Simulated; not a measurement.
GePd:

```
Ge Pd
1.0
     3.17167    0.00000    0.00000
     0.00000    3.17167    0.00000
     0.00000    0.00000    3.17167
Ge Pd
1 1
Direct
  0.00000 0.00000 0.00000
  0.50000 0.50000 0.50000
```

The cell was built by a generator and needn't be a form met in nature.

```yaml
Program: an electronic-structure code
Task: relaxation of cell and atoms
Functional: HSE06
Potentials_or_basis: built-in PAW
Cutoff: "420 eV (not typed: the program's choice for these potentials)"
k_mesh: 4 × 4 × 4
Occupations: fermi-dirac, width 0.05 eV
Spin: no spin polarisation
```

At the start: volume 15.95 Å³/atom.

Question: Where does the relaxation end?

Answer: It ends after 5 steps and the volume is 15.12 Å³/atom (-5.2 %); space group Pm-3m (No. 221, to 0.05 Å).

The path:
```csv
step,energy change (eV),largest force (eV/Å),volume (Å³)
1,0.0000,0.0000,31.91
2,-0.0182,0.0000,29.04
3,-0.0413,0.0000,30.37
4,-0.0417,0.0000,30.23
5,-0.0396,0.0000,30.23
```

Final structure:
```
CELL_PARAMETERS angstrom
3.11522 0.00000 0.00000
0.00000 3.11522 0.00000
0.00000 0.00000 3.11522
ATOMIC_POSITIONS crystal
Ge 0.00000 0.00000 0.00000
Pd 0.50000 0.50000 0.50000
```

Caveat: the k mesh is coarse (spacing up to 0.50 Å⁻¹), so the values aren't converged, least of all with exact exchange; the plane-wave basis is chosen anew once the cell has moved, so the energies of steps on either side of that aren't comparable; the PAW data sets come from PBE, with cores solved anew for the run's functional, which leaves a small shift of forces and pressure.

A run of the HSE06 cell relaxation behind this (2 atoms in its input) took 57 s of wall time on 2 threads of Intel Xeon Platinum 8259CL (Skylake/Cascade Lake), with a peak memory of 0.77 GiB. The command was `dft run input.yaml --threads 2 --pin off --max-ram 5632MiB --backend cpu --events-out ev --progress --plain --runs-dir out`. The host was shared with other jobs. The program was a development build.
